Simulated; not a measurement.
Input and steps of a relaxation of cell and atoms on MoTe2 in the borrowed K2O type (No. 143) (PBEsol). It starts from a guessed cell.

```yaml
crystal:
  lattice:
    - [4.65737895, 0.0, 0.0]
    - [0.00089167, 7.74164659, 0.0]
    - [0.00045891, 3.86200167, 6.70960985]
  atoms:
    - { symbol: Te, position: [0.07334303, 0.3340227, 0.74130103] }
    - { symbol: Te, position: [0.57119917, 0.07257193, 0.59440623] }
    - { symbol: Te, position: [0.57095864, 0.59600048, 0.33432594] }
    - { symbol: Te, position: [0.07305652, 0.92759053, 0.33090086] }
    - { symbol: Te, position: [0.57122625, 0.33546717, 0.07119582] }
    - { symbol: Te, position: [0.0718878, 0.74327747, 0.9255868] }
    - { symbol: Mo, position: [0.54287647, 0.6677315, 0.6667953] }
    - { symbol: Mo, position: [0.07168622, 0.3347228, 0.33348289] }
    - { symbol: Mo, position: [0.55891991, 0.00121843, 5.111e-05] }
kpoints:
  mp_grid: { grid: [4, 4, 4] }
hamiltonian:
  xc: pbesol
scf:
  occupations: { method: fermi_dirac, width: 0.03 }
relax:
  f_tol: 0.01
  cell: {}
  max_steps: 120
```

The trajectory has 11 recorded frames, each with positions in Å and forces in eV/Å. The last, and any step after a large change of cell, is solved on a basis re-selected at its cell; pressure is positive in compression.

Step 1: energy 0.0 meV/atom from step 1, largest force component 0.635 eV/Å, pressure -14.06 GPa
```xyz
9
Lattice="4.6574 0.0000 0.0000 0.0009 7.7416 0.0000 0.0005 3.8620 6.7096" Properties=species:S:1:pos:R:3:forces:R:3 pbc="T T T"
Te    0.3422    5.4488    4.9738    0.2008   -0.3224   -0.5332
Te    2.6606    2.8574    3.9882   -0.0809    0.1267   -0.2052
Te    2.6599    5.9052    2.2432   -0.0758   -0.2489   -0.0174
Te    0.3412    8.4590    2.2202    0.2024    0.6352   -0.0474
Te    2.6607    2.8720    0.4777   -0.0794    0.1155    0.2113
Te    0.3359    9.3288    6.2103    0.1964   -0.2936    0.5572
Mo    2.5293    7.7445    4.4739   -0.3231   -0.0057    0.0225
Mo    0.3343    3.8792    2.2375    0.1774   -0.0020   -0.0057
Mo    2.6031    0.0096    0.0003   -0.2177   -0.0048    0.0180
```

Step 2: energy -253.8 meV/atom from step 1, largest force component 0.435 eV/Å, pressure -5.30 GPa
```xyz
9
Lattice="4.4393 0.0001 -0.0005 0.0011 7.3638 -0.0006 -0.0002 3.6730 6.3817" Properties=species:S:1:pos:R:3:forces:R:3 pbc="T T T"
Te    0.3380    5.1564    4.6878    0.1004   -0.1063   -0.1418
Te    2.5325    2.7321    3.7692    0.0409    0.0624   -0.1340
Te    2.5325    5.5883    2.1315    0.0462   -0.1529    0.0078
Te    0.3378    8.0974    2.1073    0.1083    0.1925   -0.0527
Te    2.5331    2.7455    0.4784    0.0424    0.0864    0.1237
Te    0.3319    8.8495    5.9513    0.1102   -0.0710    0.1829
Mo    2.3847    7.3661    4.2564   -0.4348   -0.0038    0.0192
Mo    0.3330    3.6894    2.1271    0.2428   -0.0043   -0.0182
Mo    2.4647    0.0087    0.0014   -0.2564   -0.0030    0.0132
```

Step 3: energy -277.5 meV/atom from step 1, largest force component 0.491 eV/Å, pressure +3.83 GPa
```xyz
9
Lattice="4.2834 0.0010 -0.0032 0.0024 7.1840 -0.0033 -0.0034 3.5810 6.2252" Properties=species:S:1:pos:R:3:forces:R:3 pbc="T T T"
Te    0.3124    5.0046    4.5585    0.2421    0.0076    0.1836
Te    2.4830    2.6659    3.6574   -0.0421   -0.1897    0.2103
Te    2.4848    5.4348    2.0837   -0.0455    0.2850    0.0659
Te    0.3176    7.9253    2.0319    0.2469   -0.1759   -0.1043
Te    2.4847    2.6929    0.4750   -0.0416   -0.0911   -0.2712
Te    0.3097    8.6316    5.8351    0.2380    0.1648   -0.1117
Mo    2.1880    7.1853    4.1518   -0.4913    0.0010    0.0058
Mo    0.4012    3.5980    2.0708   -0.0021   -0.0027    0.0134
Mo    2.3152    0.0078    0.0013   -0.1044    0.0008    0.0083
```

Question: Estimate where the relaxation ends.

Answer:
Step 4: energy -311.4 meV/atom from step 1, largest force component 1.024 eV/Å, pressure +0.39 GPa
```xyz
9
Lattice="4.3196 0.0022 -0.0056 0.0044 7.2608 -0.0069 -0.0059 3.6161 6.2956" Properties=species:S:1:pos:R:3:forces:R:3 pbc="T T T"
Te    0.3412    4.9810    4.6403    0.3910   -0.2037    0.1307
Te    2.5196    2.6440    3.7043   -0.0882   -0.1013   -0.0569
Te    2.5220    5.5250    2.1431   -0.0773    0.0113    0.1121
Te    0.3526    8.0180    1.9669    0.3885   -0.0077   -0.2255
Te    2.5225    2.7400    0.4321   -0.0762    0.0985   -0.0575
Te    0.3374    8.7866    5.9477    0.3889    0.2149    0.1012
Mo    2.0207    7.2612    4.1971   -1.0241    0.0137    0.0009
Mo    0.4341    3.6356    2.0935   -0.0887   -0.0135   -0.0041
Mo    2.3573    0.0077   -0.0001    0.1858   -0.0121   -0.0010
```

Step 5: energy -349.9 meV/atom from step 1, largest force component 1.229 eV/Å, pressure +0.82 GPa
```xyz
9
Lattice="4.2955 0.0021 -0.0057 0.0043 7.2650 -0.0053 -0.0061 3.6196 6.3015" Properties=species:S:1:pos:R:3:forces:R:3 pbc="T T T"
Te    0.3657    4.9015    4.6671    0.4410   -0.1717    0.2454
Te    2.5129    2.6029    3.6998   -0.1250   -0.1810   -0.0742
Te    2.5163    5.5443    2.1874   -0.1192    0.0188    0.1873
Te    0.3796    8.0455    1.8925    0.4183   -0.1162   -0.2177
Te    2.5167    2.7700    0.3989   -0.1220    0.1554   -0.1114
Te    0.3624    8.8529    6.0126    0.4468    0.2844    0.0327
Mo    1.8247    7.2665    4.2019   -1.2286    0.0162   -0.0343
Mo    0.4401    3.6380    2.0950    0.0240   -0.0065   -0.0075
Mo    2.4126    0.0076   -0.0003    0.2648    0.0007   -0.0203
```

Step 6: energy -381.9 meV/atom from step 1, largest force component 0.626 eV/Å, pressure +0.61 GPa
```xyz
9
Lattice="4.2988 0.0017 -0.0050 0.0037 7.2706 -0.0025 -0.0054 3.6248 6.3056" Properties=species:S:1:pos:R:3:forces:R:3 pbc="T T T"
Te    0.4050    4.8504    4.6959    0.2262   -0.1619    0.1763
Te    2.5169    2.5702    3.6934   -0.0518   -0.2006   -0.0395
Te    2.5204    5.5582    2.2266   -0.0527    0.0590    0.1927
Te    0.4166    8.0595    1.8406    0.1966   -0.0656   -0.1653
Te    2.5204    2.7987    0.3734   -0.0528    0.1370   -0.1537
Te    0.4029    8.9114    6.0545    0.2317    0.2151    0.0503
Mo    1.6464    7.2745    4.2036   -0.6259    0.0017   -0.0370
Mo    0.4502    3.6408    2.0967   -0.0192    0.0069    0.0058
Mo    2.4631    0.0081   -0.0005    0.1479    0.0083   -0.0297
```

Step 7: energy -395.4 meV/atom from step 1, largest force component 0.150 eV/Å, pressure 0.00 GPa
```xyz
9
Lattice="4.3472 0.0003 -0.0021 0.0013 7.2570 0.0050 -0.0024 3.6246 6.2891" Properties=species:S:1:pos:R:3:forces:R:3 pbc="T T T"
Te    0.4466    4.7723    4.7124    0.0296   -0.0346    0.0294
Te    2.5490    2.5039    3.6710   -0.0233    0.0184   -0.0313
Te    2.5504    5.5675    2.2889   -0.0258   -0.0387    0.0034
Te    0.4493    8.0614    1.7765    0.0308   -0.0120   -0.0488
Te    2.5506    2.8392    0.3274   -0.0283    0.0163    0.0313
Te    0.4466    8.9577    6.0939    0.0315    0.0477    0.0132
Mo    1.5043    7.2638    4.1940   -0.0179    0.0006    0.0002
Mo    0.4492    3.6366    2.0967    0.1497    0.0020   -0.0038
Mo    2.5484    0.0094   -0.0031   -0.1463    0.0003    0.0064
```

Step 8: energy -396.4 meV/atom from step 1, largest force component 0.035 eV/Å, pressure +0.18 GPa
```xyz
9
Lattice="4.3956 -0.0002 -0.0004 0.0006 7.2201 0.0050 -0.0004 3.6061 6.2554" Properties=species:S:1:pos:R:3:forces:R:3 pbc="T T T"
Te    0.4530    4.7411    4.6964   -0.0082    0.0178   -0.0305
Te    2.5799    2.4923    3.6428    0.0077   -0.0176    0.0294
Te    2.5803    5.5297    2.2814    0.0072    0.0340    0.0004
Te    0.4536    8.0157    1.7571   -0.0080    0.0149    0.0308
Te    2.5802    2.8317    0.3315    0.0076   -0.0148   -0.0295
Te    0.4531    8.9238    6.0628   -0.0076   -0.0352   -0.0010
Mo    1.5168    7.2267    4.1721   -0.0010    0.0003   -0.0004
Mo    0.4768    3.6180    2.0851    0.0070    0.0009    0.0022
Mo    2.5562    0.0092   -0.0014   -0.0047   -0.0002   -0.0014
```

Step 9: energy -396.5 meV/atom from step 1, largest force component 0.006 eV/Å, pressure +0.05 GPa
```xyz
9
Lattice="4.4086 -0.0002 -0.0001 0.0004 7.2156 0.0048 0.0001 3.6037 6.2512" Properties=species:S:1:pos:R:3:forces:R:3 pbc="T T T"
Te    0.4533    4.7386    4.6900    0.0027    0.0058   -0.0020
Te    2.5891    2.4899    3.6438   -0.0027   -0.0054    0.0018
Te    2.5893    5.5293    2.2788   -0.0030    0.0039    0.0047
Te    0.4535    8.0129    1.7581    0.0030   -0.0014    0.0063
Te    2.5892    2.8276    0.3292   -0.0031    0.0012   -0.0060
Te    0.4535    8.9148    6.0598    0.0031   -0.0043   -0.0048
Mo    1.5215    7.2221    4.1693   -0.0006    0.0000   -0.0001
Mo    0.4832    3.6157    2.0840    0.0048    0.0003   -0.0003
Mo    2.5590    0.0092   -0.0014   -0.0044   -0.0002    0.0004
```

Step 10: energy -396.5 meV/atom from step 1, largest force component 0.001 eV/Å, pressure +0.01 GPa
```xyz
9
Lattice="4.4113 -0.0003 0.0000 0.0004 7.2153 0.0048 0.0002 3.6036 6.2510" Properties=species:S:1:pos:R:3:forces:R:3 pbc="T T T"
Te    0.4539    4.7389    4.6896   -0.0012    0.0001    0.0005
Te    2.5904    2.4895    3.6440    0.0011   -0.0002   -0.0004
Te    2.5907    5.5296    2.2790    0.0009   -0.0001    0.0002
Te    0.4541    8.0128    1.7586   -0.0012   -0.0006   -0.0002
Te    2.5905    2.8274    0.3287    0.0012    0.0006    0.0001
Te    0.4541    8.9141    6.0593   -0.0010    0.0002   -0.0003
Mo    1.5224    7.2218    4.1692    0.0000    0.0000    0.0000
Mo    0.4848    3.6156    2.0839    0.0002   -0.0002    0.0004
Mo    2.5594    0.0091   -0.0013    0.0000    0.0002   -0.0004
```

Step 11: energy -395.7 meV/atom from step 1, largest force component 0.001 eV/Å, pressure 0.00 GPa
```xyz
9
Lattice="4.4113 -0.0003 0.0000 0.0004 7.2153 0.0048 0.0002 3.6036 6.2510" Properties=species:S:1:pos:R:3:forces:R:3 pbc="T T T"
Te    0.4539    4.7389    4.6896   -0.0015    0.0002    0.0006
Te    2.5904    2.4895    3.6440    0.0014   -0.0002   -0.0005
Te    2.5907    5.5296    2.2790    0.0012   -0.0002    0.0002
Te    0.4541    8.0128    1.7586   -0.0015   -0.0007   -0.0002
Te    2.5905    2.8274    0.3287    0.0014    0.0007    0.0001
Te    0.4541    8.9141    6.0593   -0.0012    0.0002   -0.0003
Mo    1.5224    7.2218    4.1692    0.0000    0.0000    0.0000
Mo    0.4848    3.6156    2.0839   -0.0001   -0.0002    0.0004
Mo    2.5594    0.0091   -0.0013    0.0002    0.0002   -0.0004
```

The walk took 10 steps and changed the volume by -17.8 %. The last SCF, on a fresh basis, lies 396 meV an atom below the first. At the end: space group P-3 (No. 147), trigonal; conventional cell a = 7.215 Å, c = 4.411 Å, 22.10 Å³ an atom. Around Te lie 4 Mo at 2.75–3.00 Å and 6 Te at 3.27–3.37 Å; around Mo lie 6 Te at 2.75 Å; around Mo lie 9 Te at 2.84–3.00 Å.

Run as `dft run input.yaml --threads 2 --pin off --max-ram 29491MiB --backend cpu --events-out ev --progress --plain --runs-dir out`.

Question: What wall time did it need on 2 threads of AMD EPYC 7R13 Processor (Zen 3), on a shared host, and what peak of host memory did it reach?

Answer: About 3.6 min, with a peak of 1 GiB.

All values are calculated for a non-magnetic cell, which may be hypothetical.

Where bands overlap the cell is a metal at that level, and these k meshes limit energies, forces and stress. Overlaps of a few tenths of an eV in semilocal functionals can be an artefact that a hybrid or GW lifts.
